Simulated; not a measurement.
The cell is Al3GaN4 as one 8-atom ordering (Pm) on the wurtzite lattice; cell and atoms were relaxed with r2SCAN. Space group Pm (No. 6), monoclinic; conventional cell a = 5.038 Å, b = 3.125 Å, c = 5.410 Å, β = 90.0°, 10.65 Å³ an atom. Around Al lie 4 N at 1.89–1.90 Å; around Al lie 4 N at 1.88–1.90 Å; around Ga lie 4 N at 1.93–1.96 Å; around N lie 3 Al at 1.89–1.90 Å and 1 Ga at 1.94 Å; around N lie 2 Al at 1.88–1.89 Å and 2 Ga at 1.93 Å; around N lie 4 Al at 1.90 Å; around N lie 3 Al at 1.89 Å and 1 Ga at 1.96 Å.

```
CELL_PARAMETERS angstrom
5.03817 0.00000 0.00157
0.00000 3.12497 0.00000
0.00166 0.00000 5.41044
ATOMIC_POSITIONS crystal
Al 0.00305 0.00000 0.66837
Al 0.00272 0.50000 0.16509
Al 0.50230 0.50000 0.83273
Ga 0.50154 0.00000 0.33380
N 0.62547 0.00000 0.67414
N 0.62746 0.50000 0.15932
N 0.12472 0.50000 0.83287
N 0.11275 0.00000 0.33368
```

The questions ask for values computed with a PAW code on this geometry. The cell comes from a prototype generator: it can be a known phase or a hypothetical one. No magnetic order is allowed.

**Question.** Is there a gap with PBE, and of what kind?

**Answer.** With PBE the gap is 3.58 eV and direct, at Γ.

**Question.** How does the gap change from PBE to PBE+SOC (6×8×6)?

**Answer.** PBE+SOC gives an indirect gap of 3.57 eV, from Γ–Z (0.03 of the way from Γ) to Γ; the least direct gap is 3.58 eV at Γ. Least and direct gap differ so little that the kind isn't settled. The gap differs by -0.01 eV from PBE's.

**Question.** What does HSE06 give for the gap (4×6×4 mesh)?

**Answer.** With HSE06 the gap is 4.93 eV and direct, at Γ. The gap differs by +1.35 eV from PBE's.

**Question.** Order these levels by the gap that they give, smallest first.
A. PBE0
B. PBE
C. HSE06
D. r2SCAN

**Answer.** B (3.58 eV), D (4.15 eV), C (4.93 eV), A (5.65 eV).

**Question.** Roughly how does the cost of the HSE06 run (4×6×4) compare with r2SCAN's (6×8×6)?

**Answer.** About 6 times as much (6 core-minutes against 50 core-seconds, on 4 threads of Arm Neoverse V2 (shared host)).

Only the levels marked +SOC include spin-orbit coupling.

The meshes of the hybrids are coarse, so their gaps aren't converged to the digits shown.
